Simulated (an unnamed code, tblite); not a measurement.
MgZn$_{2}$S$_{3}$: GFN2-xTB, run from Python

These are simulated results from tblite 0.8.0, not measurements. The cell was built from a prototype and was relaxed with r2SCAN in plane waves (unnamed code). It may be hypothetical. All runs are without spin polarisation.

Space group I4/mmm (No. 139), tetragonal; a = 3.616 Å, c = 15.319 Å in the conventional setting, 16.70 Å³ an atom. Mg is surrounded by 6 S at 2.56–2.59 Å; S is surrounded by 5 Zn at 2.49–2.56 Å and 1 Mg at 2.59 Å; Zn is surrounded by 6 S at 2.49–2.57 Å; S is surrounded by 4 Mg at 2.56 Å and 2 Zn at 2.57 Å.

tblite solves periodic systems at the zone centre alone, so the script builds a cluster of 3×3×1 conventional cells (108 atoms), which folds in a coarse mesh of k points.

The script, run.py:

```python
import json
from ase import Atoms
from ase.build import make_supercell
from ase.units import Bohr, GPa, Hartree
from tblite.interface import Calculator

atoms = Atoms(['Mg', 'S', 'Zn', 'S', 'Zn', 'S'],
              cell=[[-1.80818747, 1.80818747, 7.6594359], [1.80818747, -1.80818747, 7.6594359], [1.80818747, 1.80818747, -7.6594359]],
              scaled_positions=[[0.0, 0.0, 0.0], [0.830700033, 0.830700033, 0.0], [0.331929977, 0.331929977, 0.0], [0.169299967, 0.169299967, 0.0], [0.668070023, 0.668070023, 0.0], [0.5, 0.5, 0.0]],
              pbc=True)
cluster = make_supercell(atoms, [[0, 3, 3], [3, 0, 3], [1, 1, 0]])
calc = Calculator('GFN2-xTB', cluster.numbers, cluster.positions / Bohr, lattice=cluster.cell[:] / Bohr, periodic=cluster.pbc)
calc.set('temperature', 0.02 / Hartree)
calc.set('max-iter', 150)
res = calc.singlepoint()
levels = res.get('orbital-energies') * Hartree
nv = round(res.get('orbital-occupations').sum() / 2)
cells = len(cluster) // len(atoms)
out = {'energy_per_cell': res.get('energy') * Hartree / cells, 'homo': levels[nv - 1], 'lumo': levels[nv],
       'stress': (-res.get('virial') * Hartree / cluster.get_volume() / GPa).tolist(), 'charges': res.get('charges')[:len(atoms)].tolist(), 'electrons': 2 * nv / cells}
json.dump(out, open('results.json', 'w'))
for key, value in out.items():
    print(key, value)
```

Command: `python run.py`.

Output:

```
------------------------------------------------------------
  cycle        total energy    energy error   density error
------------------------------------------------------------
      1     -182.3359520332  -1.8278713E+02   6.3526099E-01
      2     -189.1416805197  -6.8057285E+00   6.4454439E-01
      3     -204.7392035055  -1.5597523E+01   5.9923940E-01
      4     -208.3243471376  -3.5851436E+00   3.2160121E-01
      5     -211.7362145067  -3.4118674E+00   6.5065437E-02
      6     -211.7760888233  -3.9874317E-02   7.6088843E-02
      7     -211.8158263293  -3.9737506E-02   8.2868410E-02
      8     -211.7514158235   6.4410506E-02   6.6677634E-02
      9     -211.8784170282  -1.2700120E-01   2.8132055E-02
     10     -211.8589308278   1.9486200E-02   1.8239975E-02
     11     -211.8591868712  -2.5604339E-04   1.7876961E-02
     12     -211.8683972546  -9.2103834E-03   1.4691590E-02
     13     -211.8903192078  -2.1921953E-02   6.3666494E-03
     14     -211.8902421813   7.7026468E-05   5.6711012E-03
     15     -211.8907556731  -5.1349176E-04   6.5195954E-03
     16     -211.8907046692   5.1003818E-05   8.2686555E-03
     17     -211.8906942261   1.0443141E-05   8.3384760E-03
     18     -211.8905324378   1.6178829E-04   8.1691360E-03
     19     -211.8903593088   1.7312903E-04   8.7200127E-03
     20     -211.8905730625  -2.1375370E-04   7.8821232E-03
     21     -211.8908982575  -3.2519499E-04   3.8242775E-03
     22     -211.8908813102   1.6947275E-05   2.0765615E-03
     23     -211.8909538740  -7.2563766E-05   1.5355626E-03
     24     -211.8910217261  -6.7852128E-05   1.0576325E-03
     25     -211.8910521400  -3.0413868E-05   8.0770456E-04
     26     -211.8910656162  -1.3476276E-05   6.5972292E-04
     27     -211.8910513853   1.4230907E-05   7.7467780E-04
     28     -211.8910706870  -1.9301655E-05   6.0731738E-04
     29     -211.8910979099  -2.7222940E-05   3.5298317E-04
     30     -211.8910989459  -1.0359650E-06   7.0729719E-04
     31     -211.8911196583  -2.0712375E-05   3.7523031E-04
     32     -211.8911214797  -1.8214269E-06   2.9926263E-04
     33     -211.8911217165  -2.3683080E-07   2.8713495E-04
     34     -211.8911212286   4.8791097E-07   3.0254085E-04
     35     -211.8911236384  -2.4098017E-06   1.5510125E-04
     36     -211.8911244832  -8.4479993E-07   3.4827993E-05
     37     -211.8911245313  -4.8099565E-08   2.3593744E-05
     38     -211.8911245828  -5.1491440E-08   1.8495671E-05
------------------------------------------------------------

energy_per_cell -320.32506589776733
homo -10.281432940212612
lumo -10.116120615029487
stress [[0.5913979813946307, 1.680238204647597e-07, -1.1416476983337028e-06], [1.680238204436854e-07, 0.5913979813948678, -1.1416477076927018e-06], [-1.1416476983462455e-06, -1.1416477077021814e-06, -2.2004858275330386]]
charges [0.5521847614994798, -0.3927265129876297, 0.34265059554361604, -0.39273107872962926, 0.34264996992709024, -0.45205096892497915]
electrons 24.0
```

The cycle table is in hartree for the whole cluster, and the lines after it are in eV (the energy for one cell). The printed stress is in GPa and positive in compression, and the pressure is its mean diagonal.

GFN2-xTB gives a gap of 0.17 eV. On the same cell, plane-wave PBE (unnamed code, 10×10×10 k points and the special points) gives a gap of 0.41 eV and r2SCAN a gap of 0.85 eV; on shared hosts these took about 16 and 48 core-seconds on the 6-atom cell. Semilocal gaps usually lie below measured ones. xTB was fitted to molecules, so gaps, charges and pressures of solids can be far off, and the gap also depends on the size of the cluster.

The same script was run on cells scaled at fixed shape and fractional coordinates:

```
volume (Å³/atom)  energy (meV/atom)  pressure (GPa, positive in compression)  gap (eV)
           14.69               57.5                                    11.04      0.48
           15.69               11.9                                     4.28      0.32
           16.70                0.0                                    -0.34      0.17
           17.70               12.8                                    -3.51      0.08
           18.70               40.3                                    -5.61      0.00
```

A Birch-Murnaghan fit puts the minimum at 16.61 Å³/atom, 0.5 % below the given cell, with a bulk modulus of 63.3 GPa at fixed shape.

xTB was fitted mostly to molecules, and a small cluster samples few k points, so gaps, pressures and kinks along a curve can be far from a solid's.
